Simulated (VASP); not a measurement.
# Pb (Pm-3m) in VASP: notebook

The runs below take Pb through electric field gradients, with PBE.

Program: VASP 6.6.1. These are calculated values, not measurements. Logs are shortened: lines on timing, memory, paths and dates and some standing lists are left out, and cuts for length are marked.

## 1. The crystal as given

It takes space group Pm-3m (No. 221, cubic). Conventional cell: a = 3.256 Å, b = 3.256 Å, c = 3.256 Å, α = 90.00°, β = 90.00°, γ = 90.00°. Around Pb (site symmetry m-3m) lie 6 Pb at 3.26 Å.

This isn't the form of Pb at room conditions, which is fcc.

## 2. Electric field gradients, PBE (volume scaled by 1.05, crystal datasets)

The input, INCAR:

```
ALGO = Normal
EDIFF = 1E-8
ENCUT = 520
GGA = PE
ISIF = 2
ISMEAR = -1
LASPH = T
LCHARG = F
LEFG = T
LREAL = F
LWAVE = F
NBANDS = 13
NELM = 100
PREC = Accurate
SIGMA = 0.08
```

The input, KPOINTS:

```
k-points
0
Gamma
  11 11 11
```

The input, POSCAR:

```
Pb
1.0
    3.3093295119      0.0000000000      0.0000000000
    0.0000000000      3.3093295119      0.0000000000
    0.0000000000      0.0000000000      3.3093295119
Pb
1
Direct
    0.0000000000      0.0000000000      0.0000000000
```

Potentials or basis: VASP PAW PBE potentials, release 64 (Pb_d).

Run with:

```bash
cat potpaw_PBE.64/Pb_d/POTCAR > POTCAR
mpirun -np 1 vasp_std > vasp.out
```

OUTCAR:

```text
EDIFF = 1E-8
   ENCUT = 520
   GGA = PE
   ISIF = 2
   ISMEAR = -1
   LASPH = T
   LREAL = F
   NELM = 100
   PREC = Accurate

 ion  position               nearest neighbor table
   1  0.000  0.000  0.000-

  LATTYP: Found a simple cubic cell.
 ALAT       =     3.3093295119

  Lattice vectors:

 A1 = (   3.3093295119,   0.0000000000,   0.0000000000)
 A2 = (   0.0000000000,   3.3093295119,   0.0000000000)
 A3 = (   0.0000000000,   0.0000000000,   3.3093295119)

Analysis of symmetry for initial positions (statically):
=====================================================================
 Subroutine PRICEL returns:
 Original cell was already a primitive cell.

 Routine SETGRP: Setting up the symmetry group for a
 simple cubic supercell.

 Subroutine GETGRP returns: Found 48 space group operations
 (whereof 48 operations were pure point group operations)
 out of a pool of 48 trial point group operations.

The static configuration has the point symmetry O_h .

Analysis of symmetry for dynamics (positions and initial velocities):
=====================================================================
 Subroutine PRICEL returns:
 Original cell was already a primitive cell.

 Routine SETGRP: Setting up the symmetry group for a
 simple cubic supercell.

 Subroutine GETGRP returns: Found 48 space group operations
 (whereof 48 operations were pure point group operations)
 out of a pool of 48 trial point group operations.

The dynamic configuration has the point symmetry O_h .

 Subroutine INISYM returns: Found 48 space group operations
 (whereof 48 operations are pure point group operations),
 and found     1 'primitive' translations

----------------------------------------------------------------------------------------

                                     Primitive cell

  volume of cell :      36.2427

  direct lattice vectors                    reciprocal lattice vectors
     3.309329512  0.000000000  0.000000000     0.302176014  0.000000000  0.000000000
     0.000000000  3.309329512  0.000000000     0.000000000  0.302176014  0.000000000
     0.000000000  0.000000000  3.309329512     0.000000000  0.000000000  0.302176014

  length of vectors
[... 124 lines left out ...]
  ---------------------------------------------------
  free energy    TOTEN  =        -3.36797392 eV

  energy without entropy =       -3.35088661  energy(sigma->0) =       -3.35943026

 E-fermi :   5.1645     XC(G=0):  -9.2526

 val. band max:        5.1439267824   @ k =   0.4545   0.4545   0.3636
 cond. band min:       5.1785566604   @ k =   0.4545   0.3636   0.1818
 fundamental gap:      0.0346298780
 Fermi energy:         5.1645050231

 k-point     1 :       0.0000    0.0000    0.0000
  band No.  band energies     occupation
      1     -11.9023      2.00000
      2     -11.9023      2.00000
      3     -11.4343      2.00000
      4     -11.4343      2.00000
      5     -11.4343      2.00000
      6      -5.5863      2.00000
      7       9.8708      0.00000
      8       9.8708      0.00000
      9       9.8708      0.00000
     10      12.5348      0.00000
     11      14.1412      0.00000
     12      14.1412      0.00000
     13      22.7911      0.00000
[... 354 lines left out ...]
  band No.  band energies     occupation
      1     -11.8449      2.00000
      2     -11.6766      2.00000
      3     -11.5178      2.00000
      4     -11.5160      2.00000
      5     -11.4482      2.00000
      6      -4.4533      2.00000
      7       4.6594      1.99638
      8       9.5323      0.00000
      9       9.7505      0.00000
     10      15.3692      0.00000
     11      15.9208      0.00000
     12      17.8441      0.00000
     13      18.0286      0.00000

 [... further k-points ...]

------------------------ aborting loop because EDIFF is reached ----------------------------------------

  FORCE on cell =-STRESS in cart. coord.  units (eV):
  Direction    XX          YY          ZZ          XY          YZ          ZX
  --------------------------------------------------------------------------------------
  -------------------------------------------------------------------------------------
  Total       -0.3615439     -0.3615439     -0.3615439     -0.0000000     -0.0000000      0.0000000
  in kB      -15.9827518    -15.9827518    -15.9827518     -0.0000000     -0.0000000      0.0000000
  external PRESSURE =     -15.9827518 kB  Pullay stress =       0.0000000 kB

 VOLUME and BASIS-vectors are now :
 -----------------------------------------------------------------------------
  energy-cutoff  :      520.00
  volume of cell :       36.24
      direct lattice vectors                 reciprocal lattice vectors
     3.309329512  0.000000000  0.000000000     0.302176014  0.000000000  0.000000000
     0.000000000  3.309329512  0.000000000     0.000000000  0.302176014  0.000000000
     0.000000000  0.000000000  3.309329512     0.000000000  0.000000000  0.302176014

 POSITION                                       TOTAL-FORCE (eV/Angst)
 -----------------------------------------------------------------------------------
      0.00000      0.00000      0.00000         0.000000      0.000000      0.000000
 -----------------------------------------------------------------------------------
    total drift:                               -0.000000      0.000000     -0.000000

  FREE ENERGIE OF THE ION-ELECTRON SYSTEM (eV)
  ---------------------------------------------------
  free  energy   TOTEN  =        -3.3679739228 eV

  energy  without entropy=       -3.3508866071  energy(sigma->0) =       -3.35943026

 Electric field gradients (V/A^2)
---------------------------------------------------------------------
 ion       V_xx      V_yy      V_zz      V_xy      V_xz      V_yz
---------------------------------------------------------------------
   1      -0.000    -0.000    -0.000     0.000     0.000     0.000
---------------------------------------------------------------------

 Electric field gradients after diagonalization (V/A^2)
 (convention: |V_zz| > |V_xx| > |V_yy|)
----------------------------------------------------------------------
 ion       V_xx      V_yy      V_zz     asymmetry (V_yy - V_xx)/ V_zz
----------------------------------------------------------------------
   1      -0.000    -0.000    -0.000      -0.295
----------------------------------------------------------------------

           NMR quadrupolar parameters

 Cq : quadrupolar parameter    Cq=e*Q*V_zz/h
 eta: asymmetry parameters     (V_yy - V_xx)/ V_zz
 Q  : nuclear electric quadrupole moment in mb (millibarn)
----------------------------------------------------------------------
 ion       Cq(MHz)       eta       Q (mb)
----------------------------------------------------------------------
   1      -0.000      -0.295       1.000
----------------------------------------------------------------------
```

OSZICAR:

```text
N       E                     dE             d eps       ncg     rms          rms(c)
DAV:   1     0.106761996397E+03    0.10676E+03   -0.69856E+03  1461   0.118E+03
DAV:   2     0.219613431551E+01   -0.10457E+03   -0.10156E+03  1531   0.303E+02
DAV:   3    -0.323035678142E+01   -0.54265E+01   -0.54079E+01  1781   0.754E+01
DAV:   4    -0.336747760885E+01   -0.13712E+00   -0.13708E+00  1823   0.130E+01
DAV:   5    -0.337375631738E+01   -0.62787E-02   -0.62782E-02  2000   0.255E+00    0.574E-01
DAV:   6    -0.336809714809E+01    0.56592E-02   -0.13320E-02  1904   0.191E+00    0.310E-01
DAV:   7    -0.336777291810E+01    0.32423E-03   -0.59248E-03  1841   0.124E+00    0.105E-01
DAV:   8    -0.336797773761E+01   -0.20482E-03   -0.55327E-04  1731   0.336E-01    0.120E-02
DAV:   9    -0.336797468539E+01    0.30522E-05   -0.19333E-05  1844   0.683E-02    0.563E-03
DAV:  10    -0.336797361944E+01    0.10660E-05   -0.26154E-06  1671   0.130E-02    0.829E-04
DAV:  11    -0.336797393338E+01   -0.31395E-06   -0.12719E-07  1801   0.435E-03    0.362E-04
DAV:  12    -0.336797391647E+01    0.16918E-07   -0.22400E-08  1635   0.217E-03    0.251E-05
DAV:  13    -0.336797392277E+01   -0.63051E-08   -0.52898E-10  1018   0.337E-04
   1 F= -.33679739E+01 E0= -.33594303E+01  d E =-.170873E-01
```

stdout:

```text
POSCAR found type information on POSCAR Pb
 POSCAR found :  1 types and       1 ions
 scaLAPACK will be used
 LDA part: xc-table for (Slater+PW92), standard interpolation
 POSCAR, INCAR and KPOINTS ok, starting setup
 FFT: planning ... GRIDC
 FFT: planning ... GRID_SOFT
 FFT: planning ... GRID
 WAVECAR not read
 entering main loop
ion   1
```

It took 20 s on 1 thread of AMD EPYC 7R13 (Zen 3), shared host; peak memory 0.14 GiB.

What came out:

```
Free energy            : -3.3680 eV
Pressure               : -1.6 GPa
Band gap on the k mesh : none (metal or under the smearing width)
```

Levels at points of the mesh, in eV from the Fermi level:
```csv
k point,band 5,band 6,band 7,band 8,band 9,band 10
"(0.00, 0.00, 0.00)",-16.60,-10.75,4.71,4.71,4.71,7.37
```

Electric field gradients, principal values (V/Å²):
```
atom    Vxx    Vyy    Vzz
1 Pb  0.000  0.000  0.000
```

## 3. Electric field gradients, PBE

The input, INCAR:

```
SYSTEM = Pb
PREC = Accurate
ENCUT = 520
EDIFF = 1E-8
ISMEAR = -1
SIGMA = 0.08
LREAL = .FALSE.
LASPH = .TRUE.
NELM = 60
ALGO = Normal
ISIF = 2
LWAVE = .FALSE.
LCHARG = .FALSE.
GGA = PE
LEFG = .TRUE.
NBANDS = 13
```

The input, KPOINTS:

```
regular mesh
0
G
  11 11 11
  0 0 0
```

The input, POSCAR:

```
Pb
1.0
    3.2559438940      0.0000000000      0.0000000000
    0.0000000000      3.2559438940      0.0000000000
    0.0000000000      0.0000000000      3.2559438940
Pb
1
Direct
    0.0000000000      0.0000000000      0.0000000000
```

Potentials or basis: VASP PAW PBE potentials, release 64 (Pb_d).

Run with:

```bash
cat potpaw_PBE.64/Pb_d/POTCAR > POTCAR
mpirun -np 1 vasp_std > vasp.out
```

OUTCAR:

```text
SYSTEM = Pb
   PREC = Accurate
   ENCUT = 520
   EDIFF = 1E-8
   ISMEAR = -1
   LREAL = .FALSE.
   LASPH = .TRUE.
   NELM = 60
   ISIF = 2
   GGA = PE

 ion  position               nearest neighbor table
   1  0.000  0.000  0.000-

  LATTYP: Found a simple cubic cell.
 ALAT       =     3.2559438940

  Lattice vectors:

 A1 = (   3.2559438940,   0.0000000000,   0.0000000000)
 A2 = (   0.0000000000,   3.2559438940,   0.0000000000)
 A3 = (   0.0000000000,   0.0000000000,   3.2559438940)

Analysis of symmetry for initial positions (statically):
=====================================================================
 Subroutine PRICEL returns:
 Original cell was already a primitive cell.

 Routine SETGRP: Setting up the symmetry group for a
 simple cubic supercell.

 Subroutine GETGRP returns: Found 48 space group operations
 (whereof 48 operations were pure point group operations)
 out of a pool of 48 trial point group operations.

The static configuration has the point symmetry O_h .

Analysis of symmetry for dynamics (positions and initial velocities):
=====================================================================
 Subroutine PRICEL returns:
 Original cell was already a primitive cell.

 Routine SETGRP: Setting up the symmetry group for a
 simple cubic supercell.

 Subroutine GETGRP returns: Found 48 space group operations
 (whereof 48 operations were pure point group operations)
 out of a pool of 48 trial point group operations.

The dynamic configuration has the point symmetry O_h .

 Subroutine INISYM returns: Found 48 space group operations
[... 162 lines left out ...]
     11      14.8552      0.00000
     12      14.8552      0.00000
     13      23.5337      0.00000
[... 354 lines left out ...]
  band No.  band energies     occupation
      1     -11.4289      2.00000
      2     -11.2391      2.00000
      3     -11.0534      2.00000
      4     -11.0511      2.00000
      5     -10.9725      2.00000
      6      -4.1839      2.00000
      7       5.1006      1.99741
      8      10.1993      0.00000
      9      10.4128      0.00000
     10      16.1863      0.00000
     11      16.6289      0.00000
     12      18.6964      0.00000
     13      18.8209      0.00000

 [... further k-points ...]

------------------------ aborting loop because EDIFF is reached ----------------------------------------

  FORCE on cell =-STRESS in cart. coord.  units (eV):
  Direction    XX          YY          ZZ          XY          YZ          ZX
  --------------------------------------------------------------------------------------
  -------------------------------------------------------------------------------------
  Total       -0.0183681     -0.0183681     -0.0183681     -0.0000000      0.0000000     -0.0000000
  in kB       -0.8525970     -0.8525970     -0.8525970     -0.0000000      0.0000000     -0.0000000
  external PRESSURE =      -0.8525970 kB  Pullay stress =       0.0000000 kB

 VOLUME and BASIS-vectors are now :
 -----------------------------------------------------------------------------
  energy-cutoff  :      520.00
  volume of cell :       34.52
      direct lattice vectors                 reciprocal lattice vectors
     3.255943894  0.000000000  0.000000000     0.307130599  0.000000000  0.000000000
     0.000000000  3.255943894  0.000000000     0.000000000  0.307130599  0.000000000
     0.000000000  0.000000000  3.255943894     0.000000000  0.000000000  0.307130599

 POSITION                                       TOTAL-FORCE (eV/Angst)
 -----------------------------------------------------------------------------------
      0.00000      0.00000      0.00000         0.000000      0.000000      0.000000
 -----------------------------------------------------------------------------------
    total drift:                                0.000000      0.000000     -0.000000

  FREE ENERGIE OF THE ION-ELECTRON SYSTEM (eV)
  ---------------------------------------------------
  free  energy   TOTEN  =        -3.3766874114 eV

  energy  without entropy=       -3.3606414697  energy(sigma->0) =       -3.36866444

 Electric field gradients (V/A^2)
---------------------------------------------------------------------
 ion       V_xx      V_yy      V_zz      V_xy      V_xz      V_yz
---------------------------------------------------------------------
   1       0.000     0.000     0.000     0.000     0.000     0.000
---------------------------------------------------------------------

 Electric field gradients after diagonalization (V/A^2)
 (convention: |V_zz| > |V_xx| > |V_yy|)
----------------------------------------------------------------------
 ion       V_xx      V_yy      V_zz     asymmetry (V_yy - V_xx)/ V_zz
----------------------------------------------------------------------
   1       0.000     0.000     0.000      -0.008
----------------------------------------------------------------------

           NMR quadrupolar parameters

 Cq : quadrupolar parameter    Cq=e*Q*V_zz/h
 eta: asymmetry parameters     (V_yy - V_xx)/ V_zz
 Q  : nuclear electric quadrupole moment in mb (millibarn)
----------------------------------------------------------------------
 ion       Cq(MHz)       eta       Q (mb)
----------------------------------------------------------------------
   1       0.000      -0.008       1.000
----------------------------------------------------------------------
```

It took 13 s on 1 thread of AMD EPYC 7R13 (Zen 3), shared host; peak memory 0.12 GiB.

Results:

```
Free energy            : -3.3767 eV
Pressure               : -0.1 GPa
Band gap on the k mesh : none (metal or under the smearing width)
```

Levels at points of the mesh, in eV from the Fermi level:
| k point | band 5 | band 6 | band 7 | band 8 | band 9 | band 10 |
| --- | --- | --- | --- | --- | --- | --- |
| (0.00, 0.00, 0.00) | -16.59 | -11.02 | 4.89 | 4.89 | 4.89 | 7.71 |

Electric field gradients, principal values (V/Å²):
```tsv
atom	Vxx	Vyy	Vzz
1 Pb	0.000	0.000	0.000
```

Spin-orbit coupling is left out, which matters for the levels of Pb.

[end of part 1 of 2]
